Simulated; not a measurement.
# What a trial cell of Hf4Te relaxes into

These are results of DFT PBE, scalar-relativistic, plane waves, PAW, not measurements. Cutoff 420 eV, Gaussian smearing, Γ-centred meshes. Cell and atoms relax first on a coarse mesh, the cell is then made exact in the group found at 0.06 to 0.08 Å, and last on a converged mesh; the steps can't lower the symmetry of their start. No spin polarisation.

This trial cell of Hf4Te was written down by chemical analogy (P6_3/mmc, No. 194). Its size is a guess.

Space group P6_3/mmc (No. 194). a = 3.200 Å, b = 3.200 Å, c = 24.200 Å, α = 90.00°, β = 90.00°, γ = 120.00°
| atom | site | symmetry | x | y | z |
| --- | --- | --- | --- | --- | --- |
| Hf | 4f | 3m. | 0.3333 | 0.6667 | 0.5500 |
| Hf | 4f | 3m. | 0.3333 | 0.6667 | 0.3500 |
| Te | 2b | -6m2 | 0.0000 | 0.0000 | 0.2500 |

The zero of energy is the elements' standard structures at the same level; no fitted shifts are applied.

Task: Which structure results?

Result: The symmetry stays P6_3/mmc (No. 194). The volume per atom grows by 8.1 %, from 21.5 to 23.2 Å³. The shortest distance goes from 3.04 Å (Hf–Te and Hf–Hf) to 2.92 Å (Hf–Te). The ratio c/a of the conventional cell changes by a factor of 0.89. Conventional cell: a = 3.413 Å, c = 23.004 Å. Around Hf on its first site lie 6 Hf at 3.07–3.17 Å and 6 Hf at 3.41 Å; around Hf on its second site lie 3 Te at 2.92 Å, 3 Hf at 3.07 Å and 6 Hf at 3.41 Å; around Te lie 6 Hf at 2.92 Å and 6 Te at 3.41 Å.

```xyz
10
Lattice="3.4132 0.0000 0.0000 -1.7066 2.9559 0.0000 0.0000 0.0000 23.0041" Properties=species:S:1:pos:R:3 pbc="T T T"
Hf    0.0000    1.9706   12.7437
Hf    1.7066    0.9853   10.2604
Hf    0.0000    1.9706    7.9097
Hf    0.0000    1.9706    3.5924
Hf    1.7066    0.9853   15.0945
Hf    1.7066    0.9853   19.4117
Hf    1.7066    0.9853    1.2416
Hf    0.0000    1.9706   21.7625
Te    0.0000    0.0000    5.7510
Te    0.0000    0.0000   17.2531
```

Task: How does it come out in energy, and is it a metal?

Result: The energy over the elements is −0.17 eV/atom and the gap on the 12×12×2 mesh of the 10-atom cell is 0 eV (a metal).

The last run used Gaussian smearing of 0.10 eV. These runs have no spin–orbit coupling, which can matter for Hf and Te. The reference form of Te is held partly by dispersion forces, which this level lacks. A structure relaxed within its symmetry needn't be a true minimum. Another cell of the same search, in P4/nmm, lies 55 meV/atom lower, so this cell isn't the stable form at this level.

Timing: 3 of the runs behind this (PBE cell relaxation; inputs of 10 atoms) needed 2 to 9.7 min of wall time each, on one thread of Intel Xeon at 2.7 GHz. Launch command: `dft run input.yaml --threads 1 --pin off --max-ram 2560MiB --backend cpu --events-out ev --progress --plain --runs-dir out`. The hosts were shared, and the program was a development build.
